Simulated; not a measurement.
# VS: the cost of one run

Program: an electronic-structure code. Level of theory: DFT PBE+U (U_eff = 8 eV on V d), plane waves, PAW. These are calculated values, not measurements.

## 1. The starting structure

The structure is orthorhombic, space group Pnma (No. 62). The conventional cell has a = 5.854 Å, b = 3.310 Å, c = 5.825 Å, α = 90.00°, β = 90.00°, γ = 90.00°. V (site symmetry m) is surrounded by 6 S at 2.31 to 2.58 Å. S (site symmetry m) has 6 V at 2.31 to 2.58 Å as nearest neighbours.

As a file:

```xyz
8
Lattice="5.8540 0.0000 0.0000 0.0000 3.3100 0.0000 0.0000 0.0000 5.8250" Properties=species:S:1:pos:R:3 pbc="T T T"
V     0.0585    0.8275    4.7182
V     2.8685    2.4825    1.8057
V     2.9855    0.8275    4.0192
V     5.7955    2.4825    1.1067
S     1.2879    0.8275    2.4465
S     1.6391    2.4825    5.3590
S     4.2149    0.8275    0.4660
S     4.5661    2.4825    3.3785
```

Magnetic order typed: opposed in the cell.

## 2. From atoms, symmetry kept, no search

input.yaml

```yaml
crystal:
  lattice:
    - [5.85399982, 0.0, 0.0]
    - [0.0, 3.3099999, 0.0]
    - [0.0, 0.0, 5.82499982]
  atoms:
    - { symbol: V, position: [0.01, 0.25, 0.81], spin: 3.0 }
    - { symbol: V, position: [0.49, 0.75, 0.31], spin: -3.0 }
    - { symbol: V, position: [0.51, 0.25, 0.69], spin: -3.0 }
    - { symbol: V, position: [0.99, 0.75, 0.19], spin: 3.0 }
    - { symbol: S, position: [0.22, 0.25, 0.42] }
    - { symbol: S, position: [0.28, 0.75, 0.92] }
    - { symbol: S, position: [0.72, 0.25, 0.08] }
    - { symbol: S, position: [0.78, 0.75, 0.58] }
basis:
  ecutwfc: 420
  ecutrho_ratio: 4
kpoints:
  mp_grid: { grid: [3, 6, 3] }
hamiltonian:
  xc: pbe
  hubbard:
    sites:
      - { site: 0, l: d, u_eff: 8.0 }
      - { site: 1, l: d, u_eff: 8.0 }
      - { site: 2, l: d, u_eff: 8.0 }
      - { site: 3, l: d, u_eff: 8.0 }
scf:
  occupations: { method: gaussian, width: 0.05 }
  lower_state_search: "off"
  max_iter: 150
output:
  forces: true
  stress: true
  eigenvalues: true
  populations: true
  hubbard:
    sites:
      - { site: 0, l: d }
      - { site: 1, l: d }
      - { site: 2, l: d }
      - { site: 3, l: d }
magnetization:
  spin_polarized: true
```

The run is started by

```sh
> dft run input.yaml --threads 4 --pin off --max-ram 6144MiB --backend cpu --events-out ev --progress --plain --runs-dir out
```

**Question.** How long does this run take on 4 threads of Arm Neoverse N1, shared host, and how much memory does it need?

About 16 s, with a peak of 0.62 GiB.
